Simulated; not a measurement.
An input:

```yaml
crystal:
  lattice:
    - [14.0, 0.0, 0.0]
    - [0.0, 14.4, 0.0]
    - [0.0, 0.0, 14.8]
  atoms:
    - { symbol: Rh, position: [0.5, 0.5, 0.5], spin: 3.0 }
  symmetry: { detect: false, time_reversal: true }
hamiltonian:
  xc: blyp
  pseudopotentials:
    kind: paw
    paw:
      Rh: "pseudopotentials/Rh.paw"
basis:
  ecutwfc: 420
  fft_grid_basis: typed
kpoints:
  mp_grid: { grid: [1, 1, 1], shift: [0, 0, 0] }
magnetization:
  spin_polarized: true
scf:
  occupations: { method: fermi_dirac, width: 0.01 }
output:
  write_density: true
  write_potential: true
  elf: true
  volumetric_format: npy
```

Terminal output

```
Engine: dft, aarch64-unknown-linux-gnu
Pseudopotentials: kind: paw
Pseudopotential: Rh, paw, valence charge 17, recommended cutoff 420 eV (normal) 
Functional definition: BLYP
  parameter beta = 0.0042
  parameter a = 0.04918
  parameter b = 0.132
  parameter c = 0.2533
  parameter d = 0.349
  exchange = b88_x(beta = beta)
  correlation = lyp_c(a = a, b = b, c = c, d = d)
Crystal: 1 atoms, lattice volume = 2983.680 Å³
Basis set: ecut = 420 eV, 58327 PW (Γ), exchange–correlation on 192×200×200 points (8 copies of the dense FFT grid, shifted against one another)
Bands: 14, of which v1, the nominal top of the filled ones, is band 9 counted from 1 (8 counted from 0)
Symmetry: 1 space group operations
k-points: 1
Non-local potential: Rh, projectors of the file, l = 0: 3, l = 1: 2, l = 2: 2, l = 3: 1
PAW form: soft (Blöchl's): semilocal exchange-correlation on the pseudo side does not see the compensation charge
PAW frozen core: Rh, regenerated for the run's functional, and the local potential with it (the file was generated under x = pbe(κ = 0.804, μ = 0.2195149727645171), c = pbe(β = 0.06672455060314922))
PAW one-centre angular grid: Rh, 590 points (default); XC on 64 Gauss nodes
Initial density: superposition of atomic densities (neutral atoms: chi_scale 0, normalization atom)
Starting moments: Σ|m| = 3 μB on 1 of 1 site
Initial wavefunctions: pseudopotential atomic-orbital guess
Functional: x = b88, c = lyp
iter 1 solved again at ethr=5.61e-4 eV; its pass at ethr=3.10e-3 eV (dr2=9.54e-2 eV) is discarded
SCF iter   1: F=—  HF=-6411.902836 eV  |F-HF|=—  |Δ(HF+E_count)|=         —  Δρ=1.65e-3 (↑5.59e-4 ↓1.65e-3)  dr2=9.76e-2  dr2_m=2.86e-2  M=2.506 μB ∫|m|=2.511 μB  β_m=0.30  ethr=5.61e-4  ⟨swp⟩=1.0  Hψ=233  notcnv=0
Mixer restart at iter 1: flushing history
spin=Collinear: Resta preconditioning applied to the charge; magnetization (m = ρ↑ − ρ↓) channel mixes plain (no charge-response kernel on spin).
SCF iter   2: F=—  HF=-6411.938985 eV  |F-HF|=—  |Δ(HF+E_count)|=   3.61e-2  Δρ=6.85e-4 (↑6.85e-4 ↓6.49e-4)  dr2=2.68e-3  dr2_m=1.15e-2  M=2.560 μB ∫|m|=2.564 μB  β_m=0.34  ethr=5.61e-4  ⟨swp⟩=2.0  Hψ=48  notcnv=0
...
SCF iter   8: F=-6412.232204 eV  HF=-6412.232204 eV  |F-HF|=1.48e-8  |Δ(HF+E_count)|=  1.27e-11  Δρ=5.20e-7 (↑5.20e-7 ↓3.38e-7)  dr2=1.75e-8  dr2_m=6.54e-10  M=1.000 μB ∫|m|=1.902 μB  ethr=1.04e-10  ⟨swp⟩=1.0  Hψ=81  notcnv=0
SCF 3 converged in 8 iterations: F = -6412.232204 eV  dr2 = 1.75e-8
WARN: The output density's exchange-correlation potential varies sharply where the density is thin. Do not read a vacuum level from v_tot or v_xc, or from such a field of the output density. On a cell that repeats whose density bears no net charge and no dipole along the vacuum's axis use v_es (v_loc + v_h of the components); under efield.dipole_correction with no amplitude use v_es + v_field, which holds any external_charges[].barrier, or the levels of the report's work_function block, which leave it out; under a non-zero efield.amplitude the vacuum is tilted and has no level; on a cell that repeats and bears such a dipole with no correction it is tilted too, and efield.dipole_correction with no amplitude gives each side of its ramp a level where efield: is served; in a cell that repeats whose density bears a net charge (total_charge, or a fill off its count) it is curved and has none; of a slab under crystal.periodic whose density bears no net charge use v_es, which has a level on each side, short of where the two are joined; of another it falls or rises all the way out and has none; of a slab beside external_charges read slab_vacuum_level instead, which it has where they leave it neutral. The grid or the basis barely resolves most such structure, and the values can differ between equally converged runs; as a rule a tighter scf.convergence.dr2_threshold does not remove it. Where the density itself ripples (under the LDA too) a higher basis.ecutwfc lessens it. The files hold the spikes' plane waves up to the density's cutoff. Files: v_tot_of_output_density and the like, and their columns of v_z.tsv (output.write_potential); v_xc_of_output_density and the like, and their columns of v_comp_z.tsv (output.write_potential_components). Measured: with its Gaussian average of σ = 0.25 Å subtracted twice, the exchange-correlation potential is over 0.1 eV at 72 of the grid points where the equally averaged density (valence and model cores) is under 1e-3 e/Å³, and 0.180 eV at the most among them, at an averaged density of 9.4e-4 e/Å³. The input density's (outcome.potential() and, of a run that writes arrays, v_tot and v_xc) is over 0.1 eV, so measured, at 73 points of its own thin density, 0.181 eV at the most. See output.write_potential in the manual, Limitations
SCF converged after 16 iterations
an eigenvalue changed by more than its tolerance at an iteration that met the thresholds in force, so the SCF went on 1 time: the last check found none over its tolerance
Magnetization: 2.9999 μB (9.9999 up, 7.0001 down)
Absolute magnetization: 3.0352 μB (∫|ρ↑−ρ↓|, with the PAW one-centre terms)
Spin contamination: 0.0008 ħ² per cell (⟨S²⟩ above its minimum at these occupations)
Per-site moments (μB) at R_I (Å): [(2.999797995487388, 5.775)]
Free energy (F): -6412.311064 eV
Harris-Foulkes:  -6412.311064 eV  (|F-HF|=2.73e-12)
Internal energy: -6412.311048 eV  (E = F + TS)
E sigma→0 (E₀):  -6412.311056 eV
Entropy (-TS):   -0.000016 eV (-0.016 meV/atom)
Fermi energy:    -4.396144 eV
--- Per-component energies (eV) ---
  E_band       = -514.375305
  E_kinetic    = 569.197146
  E_local      = -5321.400094  (includes V_loc(G=0)·N_el)
  E_nonlocal   = 363.269207
  E_hartree    = 2208.334581
  E_xc         = -213.758704
  E_vxc        = -266.549635  (∫ρ·V_xc dr)
  E_paw        = -3608.278877  (= ΣΔE_a)
  E_vpaw       = -275.561723  (= ΣTr[D̂ρ^β])
  E_aug_tail   = 0.000835  (compensation charges beyond the density's cutoff)
  E_ewald      = -409.763215
  E_core_change = 0.088071  (= ΣΔE_core)
  E_smearing   = -0.000016  (= −TS)
  E_closure    = -0.000000  (closes the sum)
  Σ components = -6412.311064   (vs F -6412.311064, Δ=0.00e0)
--- Band table (eV) ---
  k-point 0 ↑: bands = ["-82.7099", "-50.6447", "-50.6447", "-50.6447", "-6.6467", "-6.6467", "-5.9105", "-5.9105", "-5.9105", "-4.4914", "-0.8423", "-0.8409", "-0.8391", "-0.0081"]
  k-point 0 ↓: bands = ["-81.3410", "-49.2077", "-49.2077", "-49.2077", "-5.0836", "-5.0836", "-5.0836", "-4.2939", "-4.2939", "-3.6306", "-0.4075", "-0.4047", "-0.4012", "0.0789"]
```

Command:

```sh
dft run input.yaml --threads 4 --pin off --max-ram 8192MiB --backend cpu --events-out ev --progress --plain --runs-dir out
```

On 4 threads of Arm Neoverse V2 (shared host) this took about 130 s of wall time and 510 s of CPU time, with 1.8 GiB at the peak.
